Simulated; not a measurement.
A relaxed cell of HfN is given with its symmetry left out. The cell was found from a structure generator's guess, not taken from experiment.

All numbers below come from an electronic-structure code, DFT PBE, scalar-relativistic, plane waves, PAW. Cutoff 420 eV, Γ-centred mesh, Gaussian smearing, no spin polarisation.

The sheet is periodic along a and b; c holds vacuum.

```
Hf N
1.0
     3.52970    0.00000    0.00000
    -1.76485    3.05681    0.00000
     0.00000    0.00000   23.80000
Hf N
1 1
Direct
  0.00000 0.00000 0.29412
  0.33333 0.66667 0.29412
```

Energies over the elements count from the elements' standard structures at the same level (N₂ as a molecule), with no fitted energy shifts.

Problem. What layer group does it have?

Solution. p-6m2 (No. 78). In-plane cell: a = 3.530 Å, b = 3.530 Å, γ = 120.0°, thickness 0.00 Å between the outermost nuclei. Hf at height 0.00 Å has 3 N at 2.04 Å; N at height 0.00 Å has 3 Hf at 2.04 Å.

Problem. How far does it lie from the elements in energy?

Solution. −0.48 eV/atom. It lies below the elements, which doesn't yet make it stable against other compounds or structures.

Problem. Is it a metal?

Solution. Yes, bands cross the Fermi level on the 18×18×1 mesh.

The last run used an 18×18×1 mesh for its 2-atom cell and Gaussian smearing of 0.10 eV. These runs have no spin–orbit coupling, which can matter for Hf. The cell is a metal run without spin; a magnetic state may lie lower. A structure relaxed within its symmetry needn't be a true minimum.

Wall times with 2 atoms in the input, where recorded: PBE single point, 5.4 s; PBE cell relaxation (2 runs), 46 to 76 s each. They ran on one thread of AMD EPYC 7R43 (Zen 3). Launch command: `dft run input.yaml --threads 1 --pin off --max-ram 2048MiB --backend cpu --events-out ev --progress --plain --runs-dir out`. The times give a sense of scale, and aren't a controlled comparison. The hosts were shared, and the program was a development build.
